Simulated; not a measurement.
# LiAlSe$_{2}$: settings compared

Input:

```yaml
crystal:
  lattice:
    - [0.0, 5.956467, 0.0]
    - [5.956467, 0.0, 0.0]
    - [2.978234, 2.978234, -5.481484]
  atoms:
    - { symbol: Se, position: [0.375, 0.35577, 0.75] }
    - { symbol: Se, position: [0.64423, 0.125, 0.25] }
    - { symbol: Se, position: [0.875, 0.89423, 0.75] }
    - { symbol: Se, position: [0.10577, 0.625, 0.25] }
    - { symbol: Al, position: [0.0, 0.0, 0.0] }
    - { symbol: Al, position: [0.75, 0.25, 0.5] }
    - { symbol: Li, position: [0.5, 0.5, 0.0] }
    - { symbol: Li, position: [0.25, 0.75, 0.5] }
  symmetry: { tolerance: 0.0003 }
kpoints:
  mp_grid: { grid: [4, 4, 4], shift: [0, 0, 0] }
magnetization:
  spin_polarized: false
scf:
  occupations: { method: gaussian, width: 0.0351 }
hamiltonian:
  pseudopotentials: { kind: paw }
  xc: pbe
basis:
  ecutwfc: 420
output:
  forces: true
  stress: true
  eigenvalues: true
```

Launch command:

```bash
dft run input.yaml --threads 1 --pin off --max-ram 2560MiB --backend cpu --events-out ev --progress --plain --runs-dir out
```

Origin of the cell: a known structure type with other elements, at an estimated volume, so it need not be a known compound.

Output of this run (shortened):

```
Pseudopotentials: kind: paw
Pseudopotential: Se, paw, valence charge 16, recommended cutoff 420 eV (normal), Se.paw
Pseudopotential: Al, paw, valence charge 3, recommended cutoff 420 eV (normal), Al.paw
Pseudopotential: Li, paw, valence charge 3, recommended cutoff 420 eV (normal), Li.paw
Functional definition: PBE
  exchange = pbe_x(kappa = kappa, mu = beta*pi^2/3)
  correlation = pbe_c(beta = beta)
Crystal: 8 atoms, lattice volume = 194.480 Å³
Basis set: ecut = 420 eV, 3775 PW (Γ), exchange–correlation on 80×80×96 points (8 copies of the dense FFT grid, shifted against one another)
Bands: 46, of which v1, the nominal top of the filled ones, is band 38 counted from 1 (37 counted from 0)
Symmetry: 8 space group operations
Space group: I-42d (ITA 122), of the structure as read, at distance tolerance 1.7e-3 Å
[… 7 lines left out …]
Initial density: superposition of atomic densities (neutral atoms: chi_scale 0, normalization atom), corrected by the library's trained network
Functional: x = pbe(κ = 0.804, μ = 0.219515), c = pbe(β = 0.066725)
SCF iter   1: F=—  HF=-23369.434746 eV  Δρ=5.37e-4  dr2=4.88e-4  defer=2
SCF iter   2: F=—  HF=-23369.435110 eV  Δρ=3.08e-4  dr2=1.38e-4  defer=8
SCF iter   3: F=—  HF=-23369.435348 eV  Δρ=7.46e-5  dr2=1.37e-5  defer=2
SCF iter   4: F=—  HF=-23369.435359 eV  Δρ=2.79e-5  dr2=2.01e-6  defer=2
SCF iter   5: F=—  HF=-23369.435360 eV  Δρ=1.10e-5  dr2=2.33e-7  defer=2
SCF iter   6: F=-23369.435360 eV  HF=-23369.435360 eV  Δρ=2.69e-6  dr2=1.90e-8
SCF 1 converged in 6 iterations: F = -23369.435360 eV  dr2 = 1.90e-8
SCF converged after 6 iterations
Free energy (F): -23369.435360 eV
Harris-Foulkes:  -23369.435360 eV  (|F-HF|=2.83e-8)
Internal energy: -23369.435360 eV  (E = F + TS)
E sigma→0 (E₀):  -23369.435360 eV
Fermi energy:    5.105040 eV
--- Per-component energies (eV) ---
  E_band       = -1871.858340
  E_kinetic    = 563.961280
  E_local      = -11528.095827  (includes V_loc(G=0)·N_el)
  E_nonlocal   = -2431.872829
  E_hartree    = 5578.571630
  E_xc         = -518.343489
  E_vxc        = -478.977867  (∫ρ·V_xc dr)
  E_paw        = -8620.341117  (= ΣΔE_a)
  E_vpaw       = 845.980592  (= ΣTr[D̂ρ^β])
  E_aug_tail   = -0.002277  (compensation charges beyond the density's cutoff)
  E_ewald      = -6413.312732
  E_smearing   = -0.000000  (= −TS)
  Σ components = -23369.435360   (vs F -23369.435360, Δ=0.00e0)
--- Forces (eV/Å), atoms counted from 1 ---
  atom   1  Se    -0.239986     0.000000    -0.000000
  atom   2  Se    -0.000000     0.239986     0.000000
  atom   3  Se     0.239986    -0.000000     0.000000
  atom   4  Se     0.000000    -0.239986    -0.000000
  atom   5  Al     0.000000    -0.000000    -0.000000
  atom   6  Al     0.000000    -0.000000    -0.000000
  atom   7  Li     0.000000    -0.000000    -0.000000
  atom   8  Li     0.000000    -0.000000    -0.000000
  max |Σ_I F_I| component: 8.46e-17 eV/Å
--- Stress (GPa, compression-positive) ---
       -1.495967       0.000000      -0.000000
        0.000000      -1.495967      -0.000000
       -0.000000      -0.000000      -1.304796
  P = ⅓ Tr σ = -1.4322 GPa (-14.322 kbar)
```

The same input was run again with these changes:

1. `crystal.symmetry` { tolerance: 0.0003 } → { detect: false }; `scf.occupations.width` 0.0351 → 0.001; `scf.convergence.dr2_threshold` default → 0.0001
2. `scf.initial_density.chi_scale` default → 0.1; `basis.ecutwfc` 420 → "300 eV"
3. `scf.n_extra_bands` default → 2
4. `scf.mixing.algorithm` default → anderson; `scf.mixing.beta` default → 0.5; `scf.mixing.ndim` default → 8

```csv
run,end,SCF iterations,P (GPa),max force component (eV/Å),moment (μB),ΔE(σ→0) (meV/atom)
base,converged,6,-1.43,0.240,–,0
1,converged,6,-1.43,0.240,–,0.00
2,converged,8,-1.39,0.231,–,21.49
3,converged,6,-1.43,0.240,–,0.00
4,converged,6,-1.43,0.240,–,0.00
```

Energies are compared only where functional, datasets, charge and starting cell are the same.

Not properties of the system: run 2 (too coarse or loose: `basis.ecutwfc` = "300 eV").

Run 1: the SCF threshold is loose for forces.
Run 2: the cutoff lies below the datasets' advice.

The base run took 7.7 s on 1 thread of Arm Neoverse V1 (shared host), peak memory 0.4 GiB, from the program's own first density.
